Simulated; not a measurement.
The calculation used an electronic-structure code, DFT PBE, scalar-relativistic, plane waves, PAW. All cells share a 420 eV cutoff and Γ-centred k meshes spaced about 0.3 Å⁻¹ or finer (0.25 for metals, 2π included). No spin polarisation in the final relaxations.

These are static total energies at zero pressure. All come from trial cells, and lower structures may exist.

Task: Order these relaxed structures of TaGe3W4 by energy, lowest first, with the energy over the lowest of them.
A.

```
CELL_PARAMETERS angstrom
-4.93903 4.93903 2.58218
4.93903 -4.93903 2.58218
4.93903 4.93903 -2.58218
ATOMIC_POSITIONS crystal
Ta 0.75000 0.25000 0.50000
Ta 0.25000 0.75000 0.50000
Ge 0.25000 0.25000 0.00000
Ge 0.75000 0.75000 0.00000
Ge 0.32580 0.17420 0.50000
Ge 0.17420 0.67420 0.84839
Ge 0.82580 0.32580 0.15161
Ge 0.67420 0.82580 0.50000
W 0.22993 0.93144 0.16137
W 0.56856 0.27007 0.83863
W 0.27007 0.43144 0.70151
W 0.93144 0.77007 0.70151
W 0.72993 0.56856 0.29849
W 0.06856 0.22993 0.29849
W 0.77007 0.06856 0.83863
W 0.43144 0.72993 0.16137
```

B.

```
CELL_PARAMETERS angstrom
7.47973 0.00000 0.00000
-3.73987 6.47764 0.00000
0.00000 0.00000 5.22572
ATOMIC_POSITIONS crystal
Ta 0.33333 0.66667 0.00000
Ta 0.33333 0.66667 0.50000
Ge 0.99607 0.60132 0.25000
Ge 0.60525 0.00393 0.25000
Ge 0.39868 0.39475 0.25000
Ge 0.99607 0.39475 0.75000
Ge 0.39868 0.00393 0.75000
Ge 0.60525 0.60132 0.75000
W 0.22227 0.99633 0.25000
W 0.77407 0.77773 0.25000
W 0.00367 0.22593 0.25000
W 0.66667 0.33333 0.00000
W 0.66667 0.33333 0.50000
W 0.22227 0.22593 0.75000
W 0.00367 0.77773 0.75000
W 0.77407 0.99633 0.75000
```

C.

```
CELL_PARAMETERS angstrom
-3.34083 3.34083 5.67921
3.34083 -3.34083 5.67921
3.34083 3.34083 -5.67921
ATOMIC_POSITIONS crystal
Ta 0.00000 0.00000 0.00000
Ta 0.50000 0.50000 0.00000
Ge 0.35710 0.14290 0.50000
Ge 0.64290 0.85710 0.50000
Ge 0.85710 0.35710 0.21421
Ge 0.14290 0.64290 0.78579
Ge 0.75000 0.75000 0.00000
Ge 0.25000 0.25000 0.00000
W 0.50463 0.00463 0.20162
W 0.49537 0.99537 0.79838
W 0.19699 0.69699 0.20162
W 0.80301 0.30301 0.79838
W 0.99537 0.19699 0.50000
W 0.30301 0.50463 0.50000
W 0.69699 0.49537 0.50000
W 0.00463 0.80301 0.50000
```

D.

```
CELL_PARAMETERS angstrom
3.29291 0.00000 0.00000
0.00000 3.29291 0.00000
0.00000 0.00000 11.79239
ATOMIC_POSITIONS crystal
Ta 0.00000 0.00000 0.00000
Ge 0.50000 0.50000 0.87020
Ge 0.50000 0.50000 0.12980
Ge 0.00000 0.00000 0.50000
W 0.00000 0.00000 0.74543
W 0.00000 0.00000 0.25457
W 0.50000 0.50000 0.62706
W 0.50000 0.50000 0.37294
```

Result: A (0 meV/atom), B (101 meV/atom), D (120 meV/atom), C (134 meV/atom). Forms: A I4/mcm; B P-6c2; D P4/mmm; C I4/mcm. Counting Ge atoms around Ta and W (those within 1.25 times the shortest such distance or 1.15 times the sum of covalent radii, 1.27 where that leaves under three; a plus sign parts nearer from farther groups; a slash parts the counts of unlike sites): A has Ta 4, W 6; B has Ta 6, W 2+3/6; D has Ta 8, W 5; C has Ta 4+2, W 5. A holds Ge–Ge chains (shortest 2.58 Å) (bonds between like non-metal atoms; other contacts aren't counted). Even the lowest lies +0.11 eV/atom against the elements.

For metals, differences of a few meV/atom aren't resolved. Spin–orbit coupling, which can matter for Ta and W, is left out. Cells relaxed within their symmetry can be saddle points. Some types were kept out of the candidates beforehand, so the set may lack a known form.

Timing: 8 of the runs behind this (PBE cell relaxation; inputs of 8 to 16 atoms) took 42 s to 15 min of wall time each (median 3.9 min), on one thread of Arm Neoverse V2. Launch command: `dft run input.yaml --threads 1 --pin off --max-ram 2560MiB --backend cpu --events-out ev --progress --plain --runs-dir out`. The hosts were shared, so the times are rough. The program was a development build.
